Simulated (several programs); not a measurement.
**ZrS2 (CdCl2 type) from semi-empirical methods to plane-wave DFT**

ZrS2 (CdCl2 type), relaxed with r2SCAN+rVV10 in the unnamed code, was computed with several methods. Space group R-3m (No. 166), trigonal; conventional cell a = 3.679 Å, c = 17.968 Å, 23.40 Å³ an atom. Zr is surrounded by 6 S at 2.57 Å; S is surrounded by 3 Zr at 2.57 Å. The cell comes from a prototype generator: it can be a known phase or a hypothetical one. Spin polarisation is off.

```xyz
3
Lattice="1.8395 1.0620 5.9894 -1.8395 1.0620 5.9894 0.0000 -2.1240 5.9894" Properties=species:S:1:pos:R:3 pbc="T T T"
Zr    0.0000    0.0000    0.0000
S     0.0000    0.0000    4.5501
S     0.0000    0.0000   13.4180
```

Gaps and times are for a single point on this cell; volume and bulk modulus come from each method's own relaxation or energy curve at fixed shape, which is too stiff where a cell has free coordinates or axes. Times are rough, from shared hosts (Arm Neoverse N1; Arm Neoverse V2), and each method has its own mesh and cell size. A double dagger marks a value from a curve with shape and coordinates held. A star marks a curve whose lowest point is an end point. PM7 (MOPAC), GFN1-xTB (tblite), GFN2-xTB (tblite) treat a cluster of cells at its zone centre, which samples few k points: where these miss a band edge, the gap comes out too large for that reason alone. Gaps from k meshes are read at a limited set of points (mesh, symmetry points, PBE's band edges), so each method's own least gap may be somewhat smaller. xTB and the PM methods were fitted mostly to molecules, and can miss a solid's gap by electronvolts. Minimal bases can be far off for gaps. Times of the plane-wave ladder aren't listed, since it ran on unlike processors and cards. Curves at held shape can't give the bulk modulus of a layered or molecular crystal, so none is listed. GLLB-SC's gap includes the derivative discontinuity. G0W0 is at finite bands, cutoff and mesh. d marks a direct gap, i an indirect one (no mark: not told apart), a dash a value that wasn't computed or didn't pass its checks.

| method | kind | gap (eV) | own volume (Å³/atom) | bulk modulus (GPa) | atoms computed | processor time |
| --- | --- | --- | --- | --- | --- | --- |
| PBE-D3(BJ) | semilocal | – | 22.50 | – | 3 | – |
| r2SCAN+rVV10 | semilocal | – | 23.40 | – | 3 | – |
| PBE-D4 | semilocal | – | 22.99 | – | 3 | – |
| light PBE (260 eV and a coarse mesh) | light plane-wave | 0.78 i | – | – | 3 | 0.92 s |
| PBE | semilocal | 0.81 i | – | – | 3 | – |
| GFN1-xTB (tblite) | tight binding | 0.77 | 22.92‡ | – | cluster | – |
| GFN2-xTB (tblite) | tight binding | 0.71 | 25.65*‡ | – | cluster | – |
| LDA | semilocal | 0.68 i | – | – | 3 | – |
| r2SCAN | semilocal | 1.11 i | – | – | 3 | – |
| PBE/SZV (CP2K) | small basis | 0.51 i | 21.58‡ | – | 3 | – |
| PBE/single zeta (GPAW) | small basis | 0.87 i | – | – | 3 | – |
| PBE/DZVP (CP2K) | small basis | 0.78 i | 23.53‡ | – | 3 | – |
| PBE+SOC | semilocal | 0.81 i | – | – | 3 | – |
| PM7 (MOPAC) | semi-empirical | 5.50 | – | – | cluster | – |
| GLLB-SC (GPAW) | model potential | 1.90 | – | – | 3 | – |
| G0W0@LDA (140 eV screening cutoff) | many-body | 1.58 | – | – | 3 | – |
| G0W0@r2SCAN (140 eV screening cutoff) | many-body | 1.77 | – | – | 3 | – |
| HSE06 | hybrid | 1.59 i | – | – | 3 | – |
| PBE0 | hybrid | 2.27 i | – | – | 3 | – |
| DDH-PBE0 | hybrid | 1.44 i | – | – | 3 | – |
| HSE06+SOC | hybrid | 1.57 i | – | – | 3 | – |
| G0W0@PBE (220 eV screening cutoff) | many-body | 1.68 | – | – | 3 | – |

Against HSE06 (1.59 eV) and with closed or daggered gaps left aside, the nearest gap at the points sampled is that of G0W0@LDA (140 eV screening cutoff) (-0.01 eV) and the farthest that of PM7 (MOPAC) (+3.91 eV). HSE06 is only a yardstick of convenience, and nearness to it can be luck.

Only the rows marked +SOC include spin-orbit coupling.
